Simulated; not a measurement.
A trial cell of Si4Ge3, before relaxation:

```cif
data_structure
_symmetry_space_group_name_H-M 'P 1'
_symmetry_Int_Tables_number 1
_cell_length_a 6.7844
_cell_length_b 6.7844
_cell_length_c 6.7844
_cell_angle_alpha 99.589
_cell_angle_beta 99.589
_cell_angle_gamma 99.589
_cell_volume 297.49
loop_
_atom_site_label
_atom_site_type_symbol
_atom_site_fract_x
_atom_site_fract_y
_atom_site_fract_z
_atom_site_occupancy
Si1 Si 0.16071 0.01786 0.44643 1
Si2 Si 0.83929 0.98214 0.55357 1
Si3 Si 0.44643 0.16071 0.01786 1
Si4 Si 0.55357 0.83929 0.98214 1
Si5 Si 0.01786 0.44643 0.16071 1
Si6 Si 0.98214 0.55357 0.83929 1
Si7 Si 0.87500 0.87500 0.87500 1
Si8 Si 0.12500 0.12500 0.12500 1
Ge1 Ge 0.73214 0.30357 0.58929 1
Ge2 Ge 0.26786 0.69643 0.41071 1
Ge3 Ge 0.41071 0.26786 0.69643 1
Ge4 Ge 0.58929 0.73214 0.30357 1
Ge5 Ge 0.69643 0.41071 0.26786 1
Ge6 Ge 0.30357 0.58929 0.73214 1
```

The calculation used an electronic-structure code, DFT PBE, scalar-relativistic, plane waves, PAW. Cutoff 420 eV, Gaussian smearing, Γ-centred meshes. Cell and atoms relax first on a coarse mesh, the cell is then made exact in the group found at 0.06 to 0.08 Å, and last on a converged mesh; the steps can't lower the symmetry of their start. No spin polarisation.

A guess keeps its type if space group and coordination stay and the shape of the cell changes little (axis ratios within about 15 %, angles within 6°); the volume may change.

Task: Will the relaxed cell still be of the starting type?

Result: It keeps its type. The symmetry stays R-3 (No. 148). The volume per atom grows by 2.3 %, from 21.2 to 21.7 Å³. The shortest distance goes from 2.40 Å (Si–Ge, Ge–Ge and Si–Si) to 2.36 Å (Si–Si). The ratio c/a of the conventional cell changes by a factor of 1.00. Counting neighbours within 15 % of an atom's shortest distance, the start has Ge 4, Si 4 and the end Ge 4, Si 4.

The last run used a 6×6×6 mesh for its 14-atom cell and Gaussian smearing of 0.02 eV. A later test with randomly moved atoms came back to the same energy, though modes that don't fit the test's cell weren't probed.

Timing: of two of the runs behind this (PBE cell relaxation; inputs of 14 atoms), the shorter needed 40 s of wall time and the longer 4.3 min, on one thread of Intel Xeon Platinum 8259CL (Skylake/Cascade Lake). Launch command: `dft run input.yaml --threads 1 --pin off --max-ram 2560MiB --backend cpu --events-out ev --progress --plain --runs-dir out`. The hosts were shared, and the program was a development build.
